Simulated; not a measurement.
# ZnCd2Se2S: balancing the decomposition

Method: DFT PBE, scalar-relativistic, plane waves, PAW. Settings: cutoff 420 eV, Γ-centred meshes spaced at most about 0.3 Å⁻¹ (2π included), Gaussian smearing. No spin polarisation.

Formation energies are uncorrected and refer to the elements' standard structures at the same level.

These are static total energies at zero pressure. The reference forms of S and Se are held partly by dispersion forces, which this level lacks.

A trial structure of ZnCd2Se2S (reached from: random cell; relaxed: space group R3m (No. 160), a = 4.201 Å, c = 31.093 Å) has a formation energy of -0.649 eV/atom. At its composition the lowest mixture among the elements and 21 reference phases computed alike (others may be missing) consists of these:

```tsv
phase	source	ΔE_f (eV/atom)
CdSe (F-43m)	Materials Project	-0.633
ZnS (F-43m)	COD	-0.822
```

Task: Write the balanced decomposition and find its energy per atom, per formula unit and per mole of formula units.

Result: Balancing Zn, Cd, Se and S gives ZnCd2Se2S → 2 CdSe + ZnS. The left side holds 6 atoms, and the products take 4/6 (CdSe) and 2/6 (ZnS) of them. The mixture therefore lies at 4/6 × (-0.633) + 2/6 × (-0.822) = -0.696 eV/atom. The reaction energy is -0.696 − (-0.649) = -0.047 eV/atom. Times 6 atoms that is -0.282 eV per ZnCd2Se2S, and times 96.485 it is -27 kJ per mole of ZnCd2Se2S. Decomposition is downhill, so the trial structure is unstable against this mixture.
